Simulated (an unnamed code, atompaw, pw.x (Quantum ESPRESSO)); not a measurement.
# pw.x on sc Au: one setting changed

Potential: PAW, atompaw 4.2.0.5, PBE; core [Kr] 4d10 4f14, reference 5s2 5p6 5d10 6s1 6p0; waves: 5s (bound): rc 1.45 bohr; 6s (bound): rc 1.65 bohr; 5p (bound): rc 2.00 bohr; 6p (bound, empty): rc 1.50 bohr; 5d (bound): rc 2.00 bohr; 5d channel at 0.75 Ry: rc 2.00 bohr; local part: ultrasoft scheme with l = 3 at -0.5 Ry, radius 1.70 bohr; core correction: smooth core density matched at 1.95 bohr; augmentation: sinc compensation charge, radius 1.55 bohr; PAW radius 2.00 bohr; waves and projectors: custom polynom vanderbiltortho.

The reference run (k-mesh 12³, cutoffs 75/750 Ry, Fermi–Dirac 0.01 Ry, mixing_beta 0.4, conv_thr 1e-9, no spin) gives -0.54 GPa at 20.793 Å³/atom, where all-electron LAPW gives -0.30 GPa. This run, with its own iteration cap, changes diagonalization to paro.

```
&control
  calculation='scf', prefix='x', pseudo_dir='./', outdir='./tmp', tstress=.true., disk_io='none'
/
&system
  ibrav=0, nat=1, ntyp=1, ecutwfc=75, ecutrho=750, nbnd=18,
  occupations='smearing', smearing='fd', degauss=0.01
/
&electrons
  conv_thr=1e-09, mixing_beta=0.4, electron_maxstep=70, diagonalization='paro'
/
ATOMIC_SPECIES
Au 1.0 Au.UPF
CELL_PARAMETERS angstrom
  2.74982919 0.00000000 0.00000000
  0.00000000 2.74982919 0.00000000
  0.00000000 0.00000000 2.74982919
ATOMIC_POSITIONS crystal
Au 0.0000 0.0000 0.0000
K_POINTS automatic
12 12 12 0 0 0
```

```bash
pw.x < Au.scf.in > Au.scf.out
```

Problem. How does the run end?

Solution. It converges in 8 iterations; the free energy moves by +0.0 meV/atom and the pressure by +0.00 GPa. The result is that of the reference run.

```
Message from routine setup:
     using ibrav=0 with symmetry is DISCOURAGED, use correct ibrav instead
     lattice parameter (alat)  =       5.1964  a.u.
     unit-cell volume          =     140.3181 (a.u.)^3
     number of electrons       =        19.00
     number of Kohn-Sham states=           18
     kinetic-energy cutoff     =      75.0000  Ry
     charge density cutoff     =     750.0000  Ry
     scf convergence threshold =      1.0E-09
     Exchange-correlation= SLA PW PBX PBC
     number of k points=    84  Fermi-Dirac smearing, width (Ry)=  0.0100
     iteration #  1     ecut=    75.00 Ry     beta= 0.40
     total energy              =    -962.65734439 Ry
     estimated scf accuracy    <       0.04195850 Ry
     iteration #  2     ecut=    75.00 Ry     beta= 0.40
     total energy              =    -962.66318725 Ry
     estimated scf accuracy    <       0.00164341 Ry
     iteration #  3     ecut=    75.00 Ry     beta= 0.40
     total energy              =    -962.66393494 Ry
     estimated scf accuracy    <       0.00068907 Ry
     [... 2 iterations left out ...]
     iteration #  6     ecut=    75.00 Ry     beta= 0.40
     total energy              =    -962.66409053 Ry
     estimated scf accuracy    <       0.00000001 Ry
     iteration #  7     ecut=    75.00 Ry     beta= 0.40
     total energy              =    -962.66409053 Ry
     estimated scf accuracy    <          1.5E-09 Ry
     iteration #  8     ecut=    75.00 Ry     beta= 0.40
     the Fermi energy is    14.7734 ev
!    total energy              =    -962.66409053 Ry
     estimated scf accuracy    <          4.5E-11 Ry
     smearing contrib. (-TS)   =      -0.00150646 Ry
     convergence has been achieved in   8 iterations
          total   stress  (Ry/bohr**3)                   (kbar)     P=       -5.33
     Message from routine punch:
     Nothing written, as per user request (disk_io='none')
```

The run took about 36 s on one core of a shared host (Intel(R) Xeon(R) Platinum 8559C, 192 threads, 1488 GiB, load 83).

Quantum ESPRESSO was version 7.5.
